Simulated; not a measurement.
This guess for AlAs4 is about to be relaxed.

```yaml
crystal:
  lattice:
    - [5.30000, 0.00000, 0.00000]
    - [0.00000, 5.25000, 0.00000]
    - [-1.27087, 0.00000, 7.59440]
  atoms:
    - { symbol: Al, position: [0.00000, 0.50000, 0.50000] }
    - { symbol: Al, position: [0.00000, 0.00000, 0.00000] }
    - { symbol: As, position: [0.75000, 0.28000, 0.78000] }
    - { symbol: As, position: [0.42000, 0.38000, 0.60000] }
    - { symbol: As, position: [0.25000, 0.72000, 0.22000] }
    - { symbol: As, position: [0.58000, 0.62000, 0.40000] }
    - { symbol: As, position: [0.75000, 0.22000, 0.28000] }
    - { symbol: As, position: [0.42000, 0.12000, 0.10000] }
    - { symbol: As, position: [0.25000, 0.78000, 0.72000] }
    - { symbol: As, position: [0.58000, 0.88000, 0.90000] }
```

Computed with DFT PBE, scalar-relativistic, plane waves, PAW. Cutoff 420 eV, Gaussian smearing, Γ-centred meshes. Cell and atoms relax first on a coarse mesh, the cell is then made exact in the group found at 0.06 to 0.08 Å, and last on a converged mesh; the steps can't lower the symmetry of their start. No spin polarisation.

A guess keeps its type if space group and coordination stay and the shape of the cell changes little (axis ratios within about 15 %, angles within 6°); the volume may change.

Question: Will the relaxed cell still be of the starting type?

Answer: It doesn't keep its type. The symmetry stays P2_1/c (No. 14). The volume per atom grows by 3.4 %, from 21.1 to 21.8 Å³. The shortest distance goes from 2.11 Å (As–As) to 2.49 Å (As–As). Counting neighbours within 15 % of an atom's shortest distance, the start has Al 4, As 1/3 and the end Al 6, As 4. In detail, at the end around Al lie 6 As at 2.62–2.71 Å; As on its first site has 2 As at 2.49–2.50 Å and 2 Al at 2.62–2.66 Å; As on its second site has 3 As at 2.49–2.62 Å and 1 Al at 2.71 Å.

```cif
data_structure
_symmetry_space_group_name_H-M 'P2_1/c'
_symmetry_Int_Tables_number 14
_cell_length_a 5.3476
_cell_length_b 5.3813
_cell_length_c 7.7502
_cell_angle_alpha 90.000
_cell_angle_beta 101.567
_cell_angle_gamma 90.000
_cell_volume 218.50
loop_
_atom_site_label
_atom_site_type_symbol
_atom_site_symmetry_multiplicity
_atom_site_Wyckoff_symbol
_atom_site_fract_x
_atom_site_fract_y
_atom_site_fract_z
_atom_site_occupancy
Al1 Al 2 a 0.00000 0.50000 0.50000 1
As1 As 4 e 0.78846 0.31167 0.75379 1
As2 As 4 e 0.37261 0.15275 0.58137 1
```

The last run used a 6×6×4 mesh (in the run's order of axes) for its 10-atom cell and Gaussian smearing of 0.10 eV. A structure relaxed within its symmetry needn't be a true minimum. Another cell of the same search, in P-3m1, lies 42 meV/atom lower, so this cell isn't the stable form at this level.

In counts of neighbours, a slash parts the counts of unlike sites.

Timing: 3 of the runs behind this (PBE cell relaxation; inputs of 10 atoms) took 93 s to 7.6 min of wall time each, on one thread of Arm Neoverse V2. Launch command: `dft run input.yaml --threads 1 --pin off --max-ram 2560MiB --backend cpu --events-out ev --progress --plain --runs-dir out`. The hosts were shared, so the times are rough. The program was a development build.
